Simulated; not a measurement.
# TiTe (wurtzite type): a single-point run

The task is a single-point run on TiTe (wurtzite type). The structure is shown as the input types it.

Computed with an electronic-structure code (DFT, PBE, PAW with the program's default frozen-core files, scalar-relativistic (as first typed), unless a step's input says otherwise).

## 1. The structure to begin with

It takes space group P6_3mc (No. 186, hexagonal). Conventional cell: a = 3.633 Å, b = 3.633 Å, c = 8.936 Å, α = 90.00°, β = 90.00°, γ = 120.00°. Ti (site symmetry 3m) is surrounded by 4 Te at 2.73 Å. Te (site symmetry 3m) is surrounded by 4 Ti at 2.73 Å.

Structure file:

```
Ti Te
1.0
     3.63259    0.00000    0.00000
    -1.81629    3.14591    0.00000
     0.00000    0.00000    8.93637
Ti Te
2 2
Direct
  0.33333 0.66667 0.03535
  0.66667 0.33333 0.53535
  0.33333 0.66667 0.34065
  0.66667 0.33333 0.84065
```

## 2. The run

Contents of input.yaml:

```yaml
crystal:
  lattice:
    - [3.6325874673, 0.0, 0.0]
    - [-1.8162937337, 3.1459130281, 0.0]
    - [0.0, 0.0, 8.9363713932]
  atoms:
    - { symbol: Ti, position: [0.3333333333, 0.6666666667, 0.0353464749] }
    - { symbol: Ti, position: [0.6666666667, 0.3333333333, 0.5353464749] }
    - { symbol: Te, position: [0.3333333333, 0.6666666667, 0.3406535251] }
    - { symbol: Te, position: [0.6666666667, 0.3333333333, 0.8406535251] }
kpoints:
  mp_grid: { grid: [8, 8, 5] }
  band_path:
    path:
      - [0.0, 0.0, 0.0]
      - [0.5, 0.0, 0.0]
      - [0.3333333333, 0.3333333333, 0.0]
      - [0.0, 0.0, 0.0]
      - [0.0, 0.0, 0.5]
      - [0.5, 0.0, 0.5]
      - [0.3333333333, 0.3333333333, 0.5]
      - [0.0, 0.0, 0.5]
      - [0.5, 0.0, 0.5]
    npoints: 14
scf:
  occupations: { method: fermi_dirac, width: 0.05 }
  max_iter: 75
hamiltonian:
  xc: pbe
  pseudopotentials: { kind: paw }
output:
  forces: true
  stress: true
  eigenvalues: true
  efg: { contact_densities: true }
  populations: true
basis:
  ecutrho_ratio: 2
```

The run is started by

```
dft run input.yaml --threads 1 --pin off --max-ram 3072MiB --backend cpu --events-out ev --progress --plain --runs-dir out
```

What happens when this is run?

The program finished normally, with warnings (cutoff below recommended, gradients without spin orbit). Its log warns: «basis.ecutrho_ratio = 2 (ecutrho = 840 eV) is below the records' recommended 1680 eV»

Look at the input: basis.ecutrho_ratio is 2. The density grid can't hold the products of the orbitals.

The test: delete basis.ecutrho_ratio (the default then holds).

Run times: of two timed runs behind this (inputs of 4 atoms), the shorter needed 28 s of wall time and the longer 84 s, on one thread (processor not recorded). The program was a development build.
